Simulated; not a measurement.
# MgSe: the cell at several levels of theory

An exercise on one series of results from a longer session: the logs are not shown, and one member is left open.

The runs shown are made with an electronic-structure code. PAW datasets, plane waves, zero pressure. The structure was generated, not taken from experiment, and needn't be the ground state; spin polarisation is off.

### The cell

It is cubic, F-43m (No. 216); a = 5.770 Å in the conventional setting, 24.01 Å³ an atom. Mg has 4 Se at 2.50 Å; Se has 4 Mg at 2.50 Å.

The structure in full:

```xyz
2
Lattice="0.0000 2.8849 2.8849 2.8849 0.0000 2.8849 2.8849 2.8849 0.0000" Properties=species:S:1:pos:R:3 pbc="T T T"
Mg    0.0000    0.0000    0.0000
Se    1.4425    1.4425    1.4425
```

Set-up of the first run:

Contents of input.yaml:

```yaml
crystal:
  lattice:
    - [0.0, 2.8849038251, 2.8849038251]
    - [2.8849038251, 0.0, 2.8849038251]
    - [2.8849038251, 2.8849038251, 0.0]
  atoms:
    - { symbol: Mg, position: [0.0, 0.0, 0.0] }
    - { symbol: Se, position: [0.25, 0.25, 0.25] }
kpoints:
  mp_grid: { grid: [8, 8, 8] }
hamiltonian:
  xc: pbe
scf:
  occupations: { method: fermi_dirac, width: 0.02 }
relax:
  f_tol: 0.005
  cell: {}
```

Started as:

```
$ dft run input.yaml --threads 2 --pin off --max-ram 2211MiB --backend cpu --events-out ev --progress --plain --runs-dir out
```

Steps of the session up to this table: Relaxation with PBE; r2SCAN: cell and atoms; Relaxation with PBEsol; LDA: cell and atoms; HSE06: cell and atoms.

One table of the session follows, with a row left open; its other results are not shown here.

```
 level  a (Å)  volume (Å³/atom)
   PBE  5.995            26.934
r2SCAN      ?                 ?
PBEsol  5.937            26.160
   LDA  5.871            25.300
 HSE06  5.957            26.425
```

Q: Estimate the row for r2SCAN from the others.

The run gave: a (Å): 5.947; volume (Å³/atom): 26.292. In the column «a (Å)» it lies between PBEsol (5.937) and HSE06 (5.957).

The volume runs from LDA (least) to PBE (most), a spread of 6.5 %, or 2.1 % in length if all axes shared it alike. The meshes differ: PBE 8×8×8, r2SCAN 6×6×6, PBEsol 6×6×6, LDA 6×6×6, HSE06 4×4×4.

Wall time of the runs with 2 atoms in the input: PBEsol relaxation, 3.4 s; LDA relaxation, 4.5 s; r2SCAN relaxation, 6.4 s; PBE relaxation, 8 s; HSE06 relaxation, 26 s. They ran on 2 threads of Intel Xeon Platinum 8375C (Ice Lake). The times give a sense of scale, and aren't a controlled comparison. The hosts were shared with other jobs. The program was a development build.
